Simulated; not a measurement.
# Rb on Al(111): change of the work function, part 2 of 5

How does Rb on the hcp site change the work function of Al(111) as the layer fills?

Plane-wave DFT, PBE-D3(BJ), built-in PAW.

So far, work function, upper face (eV): step 2 (the clean slab) 4.00.

## 3. Adsorbate added, k-mesh 3×3×1, coverage 0.0625 ML

System of this step: Rb/Al(111). The cell holds 65 atoms: 64 Al and 1 Rb. Cell: a = 11.455 Å, b = 11.455 Å, c = 28.047 Å, α = 90.0°, β = 90.0°, γ = 60.0°. Vacuum lies along c.

The clean slab as it ended is repeated in the plane and the adsorbate is set on one face; the cell's size fixes the coverage, and the k-mesh shrinks with it to keep the sampling density about even. Adsorbate and upper layers relax, since the dipole depends on the height.

Contents of input.yaml:

```yaml
crystal:
  lattice:
    - [11.4551298553, 0.0, 0.0]
    - [5.7275649276, 9.9204334583, 0.0]
    - [0.0, 0.0, 28.0472784142]
  atoms:
    - { symbol: Al, position: [0.0, 0.0, 0.3208867494] }
    - { symbol: Al, position: [0.0833333333, 0.0833333333, 0.4042555724] }
    - { symbol: Al, position: [0.1666666667, 0.1666666667, 0.4841018931] }
    - { symbol: Al, position: [0.0, 0.0, 0.5658800681] }
    - { symbol: Al, position: [0.0, 0.25, 0.3208867494] }
    - { symbol: Al, position: [0.0833333333, 0.3333333333, 0.4042555724] }
    - { symbol: Al, position: [0.1666666667, 0.4166666667, 0.4841018931] }
    - { symbol: Al, position: [0.0, 0.25, 0.5658800681] }
    - { symbol: Al, position: [0.0, 0.5, 0.3208867494] }
    - { symbol: Al, position: [0.0833333333, 0.5833333333, 0.4042555724] }
    - { symbol: Al, position: [0.1666666667, 0.6666666667, 0.4841018931] }
    - { symbol: Al, position: [0.0, 0.5, 0.5658800681] }
    - { symbol: Al, position: [0.0, 0.75, 0.3208867494] }
    - { symbol: Al, position: [0.0833333333, 0.8333333333, 0.4042555724] }
    - { symbol: Al, position: [0.1666666667, 0.9166666667, 0.4841018931] }
    - { symbol: Al, position: [0.0, 0.75, 0.5658800681] }
    - { symbol: Al, position: [0.25, 0.0, 0.3208867494] }
    - { symbol: Al, position: [0.3333333333, 0.0833333333, 0.4042555724] }
    - { symbol: Al, position: [0.4166666667, 0.1666666667, 0.4841018931] }
    - { symbol: Al, position: [0.25, 0.0, 0.5658800681] }
    - { symbol: Al, position: [0.25, 0.25, 0.3208867494] }
    - { symbol: Al, position: [0.3333333333, 0.3333333333, 0.4042555724] }
    - { symbol: Al, position: [0.4166666667, 0.4166666667, 0.4841018931] }
    - { symbol: Al, position: [0.25, 0.25, 0.5658800681] }
    - { symbol: Al, position: [0.25, 0.5, 0.3208867494] }
    - { symbol: Al, position: [0.3333333333, 0.5833333333, 0.4042555724] }
    - { symbol: Al, position: [0.4166666667, 0.6666666667, 0.4841018931] }
    - { symbol: Al, position: [0.25, 0.5, 0.5658800681] }
    - { symbol: Al, position: [0.25, 0.75, 0.3208867494] }
    - { symbol: Al, position: [0.3333333333, 0.8333333333, 0.4042555724] }
    - { symbol: Al, position: [0.4166666667, 0.9166666667, 0.4841018931] }
    - { symbol: Al, position: [0.25, 0.75, 0.5658800681] }
    - { symbol: Al, position: [0.5, 0.0, 0.3208867494] }
    - { symbol: Al, position: [0.5833333333, 0.0833333333, 0.4042555724] }
    - { symbol: Al, position: [0.6666666667, 0.1666666667, 0.4841018931] }
    - { symbol: Al, position: [0.5, 0.0, 0.5658800681] }
    - { symbol: Al, position: [0.5, 0.25, 0.3208867494] }
    - { symbol: Al, position: [0.5833333333, 0.3333333333, 0.4042555724] }
    - { symbol: Al, position: [0.6666666667, 0.4166666667, 0.4841018931] }
    - { symbol: Al, position: [0.5, 0.25, 0.5658800681] }
    - { symbol: Al, position: [0.5, 0.5, 0.3208867494] }
    - { symbol: Al, position: [0.5833333333, 0.5833333333, 0.4042555724] }
    - { symbol: Al, position: [0.6666666667, 0.6666666667, 0.4841018931] }
    - { symbol: Al, position: [0.5, 0.5, 0.5658800681] }
    - { symbol: Al, position: [0.5, 0.75, 0.3208867494] }
    - { symbol: Al, position: [0.5833333333, 0.8333333333, 0.4042555724] }
    - { symbol: Al, position: [0.6666666667, 0.9166666667, 0.4841018931] }
    - { symbol: Al, position: [0.5, 0.75, 0.5658800681] }
    - { symbol: Al, position: [0.75, 0.0, 0.3208867494] }
    - { symbol: Al, position: [0.8333333333, 0.0833333333, 0.4042555724] }
    - { symbol: Al, position: [0.9166666667, 0.1666666667, 0.4841018931] }
    - { symbol: Al, position: [0.75, 0.0, 0.5658800681] }
    - { symbol: Al, position: [0.75, 0.25, 0.3208867494] }
    - { symbol: Al, position: [0.8333333333, 0.3333333333, 0.4042555724] }
    - { symbol: Al, position: [0.9166666667, 0.4166666667, 0.4841018931] }
    - { symbol: Al, position: [0.75, 0.25, 0.5658800681] }
    - { symbol: Al, position: [0.75, 0.5, 0.3208867494] }
    - { symbol: Al, position: [0.8333333333, 0.5833333333, 0.4042555724] }
    - { symbol: Al, position: [0.9166666667, 0.6666666667, 0.4841018931] }
    - { symbol: Al, position: [0.75, 0.5, 0.5658800681] }
    - { symbol: Al, position: [0.75, 0.75, 0.3208867494] }
    - { symbol: Al, position: [0.8333333333, 0.8333333333, 0.4042555724] }
    - { symbol: Al, position: [0.9166666667, 0.9166666667, 0.4841018931] }
    - { symbol: Al, position: [0.75, 0.75, 0.5658800681] }
    - { symbol: Rb, position: [0.1666666667, 0.1666666667, 0.6791132506] }
kpoints:
  mp_grid: { grid: [3, 3, 1] }
hamiltonian:
  xc: pbe
  dispersion: d3bj
scf:
  occupations: { method: fermi_dirac, width: 0.1 }
  convergence: { dr2_threshold: 1.0e-08 }
efield:
  axis: 3
  dipole_correction: true
  ramp_position: 0.97
  ramp_width: 0.06
relax:
  f_tol: 0.02
  max_steps: 60
  constraints:
    - { sites: [0, 1, 4, 5, 8, 9, 12, 13, 16, 17, 20, 21, 24, 25, 28, 29, 32, 33, 36, 37, 40, 41, 44, 45, 48, 49, 52, 53, 56, 57, 60, 61] }
output:
  bader: true
  write_potential: true
  write_density: true
  volumetric_format: npy
```

Command:

```bash
$ dft run input.yaml --threads 4 --pin off --max-ram 6144MiB --backend cpu --events-out ev --progress --plain --runs-dir out
```

Numbers of over 12 decimals in the logs are rounded to 6 here.

The program printed:

```text
[...]
Crystal: 65 atoms, lattice volume = 3187.289 Å³
Basis set: ecut = 420 eV, 62367 PW (Γ), exchange–correlation on 160×160×384 points (8 copies of the dense FFT grid, shifted against one another)
Bands: 166, of which v1, the nominal top of the filled ones, is band 101 counted from 1 (100 counted from 0)
Symmetry: 6 space group operations
[...]
k-points: 3 of 9 (time reversal used)
[...]
SCF iter   1: F=—  HF=-37673.204150 eV  |F-HF|=—  |Δ(HF+E_count)|=         —  Δρ=1.21e-3  dr2=5.13e-1  ethr=1.77e-3  p=0.982 e·Å  D=5.57e-2 V/Å  ΔV_dip=-1.56 eV  dr2_dipole=1.96e-2  V_vac-E_F(+/−)=2.37/3.93 eV  ⟨swp⟩=19.0  Hψ=4400  notcnv=0  defer=9
[...]
SCF iter   8: F=-37673.182205 eV  HF=-37673.182205 eV  |F-HF|=1.12e-8  |Δ(HF+E_count)|=   5.15e-8  Δρ=2.38e-7  dr2=4.97e-9  ethr=4.98e-12  p=1.076 e·Å  D=6.11e-2 V/Å  ΔV_dip=-1.71 eV  dr2_dipole=1.89e-12  V_vac-E_F(+/−)=2.31/4.02 eV  ⟨swp⟩=11.0  Hψ=3556  notcnv=0
SCF 1 converged in 8 iterations: F = -37673.182205 eV  dr2 = 4.97e-9
[...]
relax step   1: F+E_penalty+E_count = -37673.18220513 eV  Δ(F+E_penalty+E_count) = +0.000e0 eV  max|allowed force component| = 8.908e-2 eV/Å  Δτ_max = 0.0000 Å  (8 SCF iters, accepted)
[...]
SCF iter   7: F=-37673.194153 eV  HF=-37673.194153 eV  |F-HF|=3.27e-9  |Δ(HF+E_count)|=   1.09e-7  Δρ=2.69e-7  dr2=8.54e-9  ethr=4.98e-12  p=1.059 e·Å  D=6.01e-2 V/Å  ΔV_dip=-1.69 eV  dr2_dipole=1.23e-9  V_vac-E_F(+/−)=2.34/4.02 eV  ⟨swp⟩=11.0  Hψ=3560  notcnv=0
SCF 2 converged in 7 iterations: F = -37673.194153 eV  dr2 = 8.54e-9
relax step   2: F+E_penalty+E_count = -37673.19415341 eV  Δ(F+E_penalty+E_count) = -1.195e-2 eV  max|allowed force component| = 6.753e-2 eV/Å  Δτ_max = 0.0371 Å  (7 SCF iters, accepted)
SCF iter   1: F=—  HF=-37673.195988 eV  |F-HF|=—  |Δ(HF+E_count)|=         —  Δρ=1.06e-4  dr2=1.30e-3  ethr=1.74e-5  p=1.059 e·Å  D=6.01e-2 V/Å  ΔV_dip=-1.69 eV  dr2_dipole=2.51e-4  V_vac-E_F(+/−)=2.34/4.02 eV  ⟨swp⟩=3.0  Hψ=1286  notcnv=0  defer=18
[...]
SCF iter   7: F=-37673.195890 eV  HF=-37673.195890 eV  |F-HF|=3.17e-9  |Δ(HF+E_count)|=   2.89e-8  Δρ=1.12e-7  dr2=1.32e-9  ethr=4.98e-12  p=1.045 e·Å  D=5.93e-2 V/Å  ΔV_dip=-1.66 eV  dr2_dipole=4.69e-12  V_vac-E_F(+/−)=2.36/4.03 eV  ⟨swp⟩=10.7  Hψ=3386  notcnv=0
SCF 3 converged in 7 iterations: F = -37673.195890 eV  dr2 = 1.32e-9
relax step   3: F+E_penalty+E_count = -37673.19589032 eV  Δ(F+E_penalty+E_count) = -1.737e-3 eV  max|allowed force component| = 2.319e-2 eV/Å  Δτ_max = 0.0308 Å  (7 SCF iters, accepted)
SCF iter   1: F=—  HF=-37673.196127 eV  |F-HF|=—  |Δ(HF+E_count)|=         —  Δρ=3.34e-5  dr2=1.02e-4  ethr=6.87e-7  p=1.045 e·Å  D=5.93e-2 V/Å  ΔV_dip=-1.66 eV  dr2_dipole=1.63e-5  V_vac-E_F(+/−)=2.36/4.03 eV  ⟨swp⟩=2.7  Hψ=1053  notcnv=0  defer=19
[...]
SCF iter   6: F=-37673.196044 eV  HF=-37673.196044 eV  |F-HF|=1.46e-10  |Δ(HF+E_count)|=   1.20e-8  Δρ=9.43e-8  dr2=1.38e-9  ethr=4.98e-12  p=1.039 e·Å  D=5.90e-2 V/Å  ΔV_dip=-1.66 eV  dr2_dipole=2.72e-10  V_vac-E_F(+/−)=2.37/4.02 eV  ⟨swp⟩=10.3  Hψ=3454  notcnv=0
SCF 4 converged in 6 iterations: F = -37673.196044 eV  dr2 = 1.38e-9
relax step   4: F+E_penalty+E_count = -37673.19604351 eV  Δ(F+E_penalty+E_count) = -1.532e-4 eV  max|allowed force component| = 2.104e-3 eV/Å  Δτ_max = 0.0125 Å  (6 SCF iters, accepted)
NSCF: frozen V_eff on 3 k-points
[...]
SCF converged after 6 iterations
Free energy (F): -37673.196044 eV
[...]
Internal energy: -37672.198355 eV  (E = F + TS)
E sigma→0 (E₀):  -37672.697199 eV
Entropy (-TS):   -0.997689 eV (-15.349 meV/atom)
Fermi energy:    0.649158 eV
Dipole field:    D = 0.059019 V/Å  (p = 1.039563 e·Å, saw-weighted, corrected)
Work function:   Φ+ = 2.3697 eV   Φ− = 4.0250 eV
[...]
--- Forces (eV/Å), atoms counted from 1 ---
  atom   1  Al     0.01074063     0.00620111     0.09761471
  atom   2  Al     0.00812355     0.00469013    -0.10106569
  atom   3  Al    -0.00000000     0.00000000     0.00009253
  atom   4  Al     0.00028823     0.00016641    -0.00021018
  atom   5  Al     0.00972973    -0.00561746     0.07197152
  atom   6  Al     0.00000000    -0.00938026    -0.10106569
  atom   7  Al     0.00059526    -0.00035038     0.00021022
  atom   8  Al     0.00064386    -0.00037173    -0.00210411
  atom   9  Al     0.00000000    -0.01240222     0.09761471
  atom  10  Al    -0.00118562    -0.00106098    -0.09963038
  atom  11  Al    -0.00006613     0.00003818    -0.00020199
  atom  12  Al     0.00000000    -0.00033282    -0.00021018
  atom  13  Al     0.00473918    -0.00273617     0.11099306
  atom  14  Al     0.00032603     0.00155726    -0.09963038
  atom  15  Al     0.00060106    -0.00034032     0.00021022
  atom  16  Al     0.00003421    -0.00001975    -0.00015180
  atom  17  Al    -0.00000000     0.01123493     0.07197152
  atom  18  Al    -0.00812355     0.00469013    -0.10106569
  atom  19  Al    -0.00000581     0.00069070     0.00021022
  atom  20  Al    -0.00000000     0.00074346    -0.00210411
  atom  21  Al    -0.00972973    -0.00561746     0.07197152
  atom  22  Al    -0.01611717    -0.00930525    -0.08652511
  atom  23  Al     0.00008803     0.00005082    -0.00001881
  atom  24  Al    -0.00064386    -0.00037173    -0.00210411
  atom  25  Al    -0.00064490    -0.00066254     0.10177161
  atom  26  Al    -0.00373406     0.00215586    -0.10495224
  atom  27  Al     0.00000000    -0.00010165    -0.00001881
  atom  28  Al     0.00017539     0.00004011     0.00017801
  atom  29  Al     0.00025133     0.00088977     0.10177161
  atom  30  Al    -0.00000000     0.01861051    -0.08652511
  atom  31  Al    -0.00060106    -0.00034032     0.00021022
  atom  32  Al     0.00005296    -0.00017195     0.00017801
  atom  33  Al    -0.01074063     0.00620111     0.09761471
  atom  34  Al    -0.00151164    -0.00049629    -0.09963038
  atom  35  Al     0.00000000    -0.00007636    -0.00020199
  atom  36  Al    -0.00028823     0.00016641    -0.00021018
  atom  37  Al    -0.00089623    -0.00022723     0.10177161
  atom  38  Al     0.00000000    -0.00431172    -0.10495224
  atom  39  Al    -0.00008803     0.00005082    -0.00001881
  atom  40  Al     0.00012243     0.00013184     0.00017801
[...]
atom  54  Al     0.01611717    -0.00930525    -0.08652511
  atom  55  Al    -0.00059526    -0.00035038     0.00021022
  atom  56  Al    -0.00012243     0.00013184     0.00017801
  atom  57  Al     0.00064490    -0.00066254     0.10177161
  atom  58  Al     0.00118562    -0.00106098    -0.09963038
  atom  59  Al    -0.00000000     0.00003080     0.00028768
  atom  60  Al    -0.00017539     0.00004011     0.00017801
  atom  61  Al    -0.00473918    -0.00273617     0.11099306
  atom  62  Al     0.00000000     0.00000000    -0.08294571
  atom  63  Al    -0.00002667    -0.00001540     0.00028768
  atom  64  Al    -0.00003421    -0.00001975    -0.00015180
  atom  65  Rb     0.00000000    -0.00000000     0.00046102
  max |Σ_I F_I| component: 1.23e-5 eV/Å
--- Band table (eV) ---
  k-point 0: bands = [... 97 lower, 0.8075, 0.8075, 0.8138, 0.9202, 0.9220, 0.9220, 0.9326, 0.9326, ... 61 higher]
  k-point 1: bands = [... 97 lower, 0.4386, 0.4432, 0.4499, 0.6438, 0.6493, 0.7951, 0.8707, 0.8713, ... 61 higher]
  k-point 2: bands = [... 97 lower, 0.5878, 0.5961, 0.6292, 0.6398, 0.6469, 0.6517, 0.6934, 0.6964, ... 61 higher]
--- Relaxed structure (4 steps of the walk, 4 accepted, 0 SCFs on fresh bases) ---
  F+E_penalty+E_count = -37673.19604351 eV   max|allowed force component| = 2.104e-3 eV/Å
  atoms:
    - { symbol: Al, position: [-3.088697389026809e-17, -3.0886973890268095e-17, 0.3208867494] }
    - { symbol: Al, position: [0.083333, 0.083333, 0.404256] }
    - { symbol: Al, position: [0.166667, 0.166667, 0.484081] }
    - { symbol: Al, position: [0.00014542, 0.00014542, 0.567333] }
    - { symbol: Al, position: [-4.163336342344337e-17, 0.250000, 0.3208867494] }
    - { symbol: Al, position: [0.083333, 0.333333, 0.404256] }
    - { symbol: Al, position: [0.166075, 0.417206, 0.484389] }
    - { symbol: Al, position: [-0.00195834, 0.250979, 0.565039] }
    - { symbol: Al, position: [-5.551115123125783e-17, 0.500000, 0.3208867494] }
    - { symbol: Al, position: [0.083333, 0.583333, 0.404256] }
    - { symbol: Al, position: [0.166743, 0.666629, 0.484284] }
    - { symbol: Al, position: [0.00014542, 0.499709, 0.567333] }
    - { symbol: Al, position: [-5.551115123125783e-17, 0.75, 0.3208867494] }
    - { symbol: Al, position: [0.083333, 0.833333, 0.404256] }
    - { symbol: Al, position: [0.166075, 0.916719, 0.484389] }
    - { symbol: Al, position: [3.6052232312677734e-5, 0.749982, 0.566344] }
    - { symbol: Al, position: [0.250000, -3.088697389036907e-17, 0.3208867494] }
    - { symbol: Al, position: [0.333333, 0.083333, 0.404256] }
    - { symbol: Al, position: [0.417206, 0.166075, 0.484389] }
    - { symbol: Al, position: [0.250979, -0.00195834, 0.565039] }
    - { symbol: Al, position: [0.25, 0.250000, 0.3208867494] }
    - { symbol: Al, position: [0.333333, 0.333333, 0.404256] }
    - { symbol: Al, position: [0.416522, 0.416522, 0.484221] }
    - { symbol: Al, position: [0.250979, 0.250979, 0.565039] }
    - { symbol: Al, position: [0.25, 0.500000, 0.3208867494] }
    - { symbol: Al, position: [0.333333, 0.583333, 0.404256] }
    - { symbol: Al, position: [0.416522, 0.666955, 0.484221] }
    - { symbol: Al, position: [0.249906, 0.500191, 0.566434] }
    - { symbol: Al, position: [0.250000, 0.75, 0.3208867494] }
    - { symbol: Al, position: [0.333333, 0.833333, 0.404256] }
    - { symbol: Al, position: [0.417206, 0.916719, 0.484389] }
    - { symbol: Al, position: [0.249906, 0.749903, 0.566434] }
    - { symbol: Al, position: [0.500000, -3.088697389036907e-17, 0.3208867494] }
    - { symbol: Al, position: [0.583333, 0.083333, 0.404256] }
    - { symbol: Al, position: [0.666629, 0.166743, 0.484284] }
    - { symbol: Al, position: [0.499709, 0.00014542, 0.567333] }
    - { symbol: Al, position: [0.500000, 0.250000, 0.3208867494] }
    - { symbol: Al, position: [0.583333, 0.333333, 0.404256] }
    - { symbol: Al, position: [0.666955, 0.416522, 0.484221] }
    - { symbol: Al, position: [0.500191, 0.249906, 0.566434] }
[...]
- { symbol: Al, position: [0.750000, 0.250000, 0.3208867494] }
    - { symbol: Al, position: [0.833333, 0.333333, 0.404256] }
    - { symbol: Al, position: [0.916719, 0.417206, 0.484389] }
    - { symbol: Al, position: [0.749903, 0.249906, 0.566434] }
    - { symbol: Al, position: [0.75, 0.500000, 0.3208867494] }
    - { symbol: Al, position: [0.833333, 0.583333, 0.404256] }
    - { symbol: Al, position: [0.916789, 0.666423, 0.484443] }
    - { symbol: Al, position: [0.749903, 0.500191, 0.566434] }
    - { symbol: Al, position: [0.750000, 0.75, 0.3208867494] }
    - { symbol: Al, position: [0.833333, 0.833333, 0.404256] }
    - { symbol: Al, position: [0.916789, 0.916789, 0.484443] }
    - { symbol: Al, position: [0.749982, 0.749982, 0.566344] }
    - { symbol: Rb, position: [0.166667, 0.166667, 0.676247] }
--- Bader charges: 65 sites ---
  site symbol  charge [e]  shift [e]
     0     Al      0.0226     0.0000
     1     Al     -0.0196     0.0000
     2     Al     -0.0021     0.0000
     3     Al     -0.0209     0.0000
     4     Al      0.0182     0.0000
     5     Al     -0.0196     0.0000
     6     Al     -0.0127     0.0000
     7     Al     -0.1120     0.0000
     8     Al      0.0227     0.0000
     9     Al     -0.0238     0.0000
    10     Al     -0.0232     0.0000
    11     Al     -0.0209     0.0000
    12     Al      0.0230     0.0000
    13     Al     -0.0238     0.0000
    14     Al     -0.0127     0.0000
    15     Al     -0.0013     0.0000
    16     Al      0.0182     0.0000
    17     Al     -0.0196     0.0000
    18     Al     -0.0127     0.0000
    19     Al     -0.1119     0.0000
    20     Al      0.0182     0.0000
    21     Al     -0.0240     0.0000
    22     Al     -0.0191     0.0000
    23     Al     -0.1120     0.0000
    24     Al      0.0239     0.0000
    25     Al     -0.0281     0.0000
    26     Al     -0.0191     0.0000
    27     Al     -0.0069     0.0000
    28     Al      0.0239     0.0000
    29     Al     -0.0240     0.0000
    30     Al     -0.0127     0.0000
    31     Al     -0.0069     0.0000
    32     Al      0.0226     0.0000
    33     Al     -0.0238     0.0000
    34     Al     -0.0232     0.0000
    35     Al     -0.0209     0.0000
    36     Al      0.0239     0.0000
    37     Al     -0.0281     0.0000
    38     Al     -0.0191     0.0000
    39     Al     -0.0069     0.0000
[...]
53     Al     -0.0240     0.0000
    54     Al     -0.0127     0.0000
    55     Al     -0.0069     0.0000
    56     Al      0.0238     0.0000
    57     Al     -0.0238     0.0000
    58     Al     -0.0250     0.0000
    59     Al     -0.0069     0.0000
    60     Al      0.0230     0.0000
    61     Al     -0.0291     0.0000
    62     Al     -0.0250     0.0000
    63     Al     -0.0013     0.0000
    64     Rb      0.7496     0.0000
  estimated error of the sums over rays = 3.4e-4 e
```

Run time: 3.4 min. Hardware: 4 threads of Intel Xeon 6975P-C (Granite Rapids), shared host; peak memory 5.3 GiB.

Step by step:

```tsv
step	energy less that of the first step (eV)	largest force component (eV/Å)
1	0.0000	0.0891
2	-0.0119	0.0675
3	-0.0137	0.0232
4	-0.0138	0.0021
```

The run keeps the 6 symmetry operations that it works with, so distortions that break them were not tested.

The atoms that moved most (Å):

```tsv
atom	dx	dy	dz	length
Rb65	0.000	0.000	-0.080	0.080
Al12	0.000	-0.003	0.041	0.041
Al36	-0.002	0.001	0.041	0.041
Al4	0.002	0.001	0.041	0.041
Al8	-0.017	0.010	-0.024	0.031
Al20	0.000	-0.019	-0.024	0.031
Al24	0.017	0.010	-0.024	0.031
Al56	-0.002	-0.001	0.016	0.016
```

This step gave:

| Property | Result |
| --- | --- |
| energy at zero smearing | -37672.6972 eV |
| work function, upper face | 2.370 eV |
| work function, lower face | 4.025 eV |
| dipole along the normal | 1.040 e·Å |
| step between the vacuum levels | -1.655 eV |

Running mean over 2.338 Å of the planar mean; the ramp of the sawtooth is left out. Electron's electrostatic potential energy less the Fermi level against z:

z (Å), electron's electrostatic potential energy less the Fermi level (eV) and a bar from the least value:
```
        4       4.02 ##############################
        5       4.02 ##############################
        6       3.93 ##############################
        7       2.93 ##########################
        8      -1.36 ############
        9      -4.40 ##
       10      -4.58 #
       11      -4.61 #
       12      -4.93 
       13      -4.91 
       14      -4.71 #
       15      -4.73 #
       16      -4.31 ##
       17      -1.03 #############
       18       1.93 #######################
       19       1.84 #######################
       20       1.89 #######################
       21       2.33 ########################
       22       2.37 ########################
       23       2.37 ########################
       24       2.37 ########################
```

The relaxation took 4 steps and lowered the energy by 0.014 eV; the largest force on the free atoms ends at 0.0021 eV/Å.

The covered face has 2.37 eV, -1.63 eV against the clean one; the bare back face has moved by +0.04 eV, a measure of how thin the slab is.

(Part 2 of 5 ends here.)

[Logs are printed without paths, hosts, clocks, repeated set-up lines and the standing remarks that a program may print on its own settings, such as how far it seeks lower states.]

[Hosts, paths, dates, database ids (printed as entryN), source tags and the programs' standing remarks are cut or masked in the printed files.]

[Maps of the electrostatic potential energy from the program leave out the sawtooth potential of an applied field or a dipole correction, so their vacuum need not be flat; planar profiles and work functions include it.]
